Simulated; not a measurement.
# Two states of Mn

```
CELL_PARAMETERS angstrom
1.93457 1.93457 3.86915
3.86915 1.93457 1.93457
1.93457 3.86915 1.93457
ATOMIC_POSITIONS crystal
Mn 0.00000 0.00000 0.00000
Mn 0.50000 0.50000 0.50000
```

Method: r2SCAN, with U = 5.56 eV and J = 0.8 eV on Mn d (all-electron-ortho-atomic projectors); PAW, plane waves to 500 eV, 8×8×8 Γ-centred mesh, fermi-dirac occupations (width 0.1304 eV), atoms fixed.

State A: Mn1 down, Mn2 up (collinear spin). State B: Mn1 up, Mn2 up (collinear spin).

Question: Compare the two self-consistent states.

Answer: State A is lower by 117.3 meV an atom at zero smearing; in free energy at this smearing B lies +110.4 meV an atom from A.

| state | free energy (meV/atom) | largest moment in a small sphere (μB) | net moment (μB/cell) | gap on mesh (eV) | pressure (GPa) | largest force (eV/Å) |
| --- | --- | --- | --- | --- | --- | --- |
| A | 0.0 | 4.23 | 0.00 | metal | 29.9 | 0.00 |
| B | 110.4 | 4.28 | 8.79 | metal | 36.7 | 0.00 |

Origin: a known structure type with other elements, at an estimated volume, so it need not be a known compound. Caveats: the k mesh is coarse if the cell is a metal; atoms or cell far from equilibrium.

Of two timed runs behind this (inputs of 2 atoms), the shorter took 17 s of wall time and the longer 85 s, on one thread (processor not recorded). The program was a development build.
